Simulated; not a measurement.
Here is an unrelaxed guess for Ti4N3O.

```
Ti N O
1.0
     2.97036    0.00000    0.00000
    -1.48518    2.57241    0.00000
     0.00000    0.00000   12.69172
Ti N O
4 3 1
Direct
  0.66667 0.33333 0.87500
  0.66667 0.33333 0.12500
  0.66667 0.33333 0.37500
  0.66667 0.33333 0.62500
  0.00000 0.00000 0.25000
  0.00000 0.00000 0.50000
  0.00000 0.00000 0.75000
  0.00000 0.00000 0.00000
```

All numbers below come from DFT PBE, scalar-relativistic, plane waves, PAW. Plane waves to 420 eV, a k mesh through Γ of 6×6×2 on the computed 8-atom cell and Gaussian smearing (0.10 eV); collinear spin from starting moments 1.0 1.0 1.0 1.0 0.0 0.0 0.0 0.0 μB.

Formation energies are uncorrected and refer to the elements' standard structures at the same level (N₂, O₂ as molecules).

Question: What does a single point on this coarse mesh give?

Answer: The pressure is -33.7 GPa (the mean over three directions, positive in compression), the largest force is 1.92 eV/Å, and the energy is −1.17 eV/atom against the elements. The shortest distance is 2.34 Å.

Question: How much does it gain on relaxing, and where does it end?

Answer: Relaxing gains about 0.49 eV/atom (the start's value is from the coarse mesh, so the gain is rough) in 13 ionic steps and ends at −1.67 eV/atom on the finer mesh. The symmetry stays P-6m2 (No. 187). The volume per atom shrinks by 18.7 %, from 12.1 to 9.9 Å³. The shortest distance goes from 2.34 Å (Ti–N and Ti–O) to 2.11 Å (Ti–N). The ratio c/a of the conventional cell changes by a factor of 0.88. Conventional cell: a = 2.890 Å, c = 10.908 Å. Ti on its first site is surrounded by 3 N at 2.11 Å, 3 O at 2.20 Å, 1 Ti at 2.68 Å and 7 Ti at 2.85–2.89 Å; around N on a site of symmetry 3m lie 6 Ti at 2.11–2.17 Å and 1 O at 2.72 Å; O is surrounded by 6 Ti at 2.20 Å, 2 N at 2.72 Å and 6 O at 2.89 Å; 2 more sites not described.

The last run used collinear spin, a 12×12×4 mesh (in the run's order of axes) for its 8-atom cell and Gaussian smearing of 0.10 eV. The magnetic state reached may not be the lowest. The relaxation can't lower the symmetry of the start. Symmetry constrained the relaxation, so the result can be a saddle point. Another cell of Ti4N3O relaxed alike but without spin, in P4/mmm, lies 207 meV/atom lower, so this cell isn't the stable form at this level.

Wall time of the runs with 8 atoms in the input, where recorded: PBE single point, 20 s; PBE cell relaxation (3 runs), 1.9 to 3.5 min each. They ran on one thread of Arm Neoverse V2. Launch command: `dft run input.yaml --threads 1 --pin off --max-ram 2560MiB --backend cpu --events-out ev --progress --plain --runs-dir out`. This isn't a like-for-like benchmark. The hosts were shared, and the program was a development build.
